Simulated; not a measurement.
Level of theory: DFT PBE, scalar-relativistic, plane waves, PAW. All cells share a 420 eV cutoff and Γ-centred k meshes spaced about 0.3 Å⁻¹ or finer (0.25 for metals, 2π included). No spin polarisation.

A search over trial structures of Ti₄Ge₃ gave this relaxed cell.

```
Ti Ge
1.0
    -3.86397    3.86397    3.86397
     3.86397   -3.86397    3.86397
     3.86397    3.86397   -3.86397
Ti Ge
8 6
Cartesian
  1.3695 5.2335 -1.3695
  5.2335 -1.3695 1.3695
  -1.3695 1.3695 5.2335
  0.5625 -0.5625 3.3015
  0.5625 0.5625 0.5625
  3.3015 0.5625 -0.5625
  -0.5625 3.3015 0.5625
  2.4945 2.4945 2.4945
  0.0000 1.9320 2.8980
  1.9320 2.8980 0.0000
  5.7960 0.9660 0.0000
  0.9660 0.0000 5.7960
  0.0000 5.7960 0.9660
  2.8980 0.0000 1.9320
```

Task: Is it a true minimum?

Result: As far as tested, yes. The phonons at Γ show no imaginary mode. (Phonon run: 6×6×6 k mesh, Gaussian smearing of 0.10 eV.) After random moves of the atoms it relaxes back. Other q points weren't tested. The optical modes at Γ run from 112 to 287 cm⁻¹. Around Ti lie 3 Ge at 2.59 Å, 3 Ge at 2.77 Å and 3 Ti at 2.96 Å; Ge is surrounded by 4 Ti at 2.59 Å and 4 Ti at 2.77 Å.

Phonons of metals hang on the k mesh and the smearing.

Wall times, where recorded: PBE cell relaxation (14 atoms), 2.7 min on one thread; PBE phonon run, 28 min on 3 threads. They ran on Intel Xeon at 2.7 GHz. This isn't a like-for-like benchmark. The hosts were shared, so the times are rough. The program was a development build.
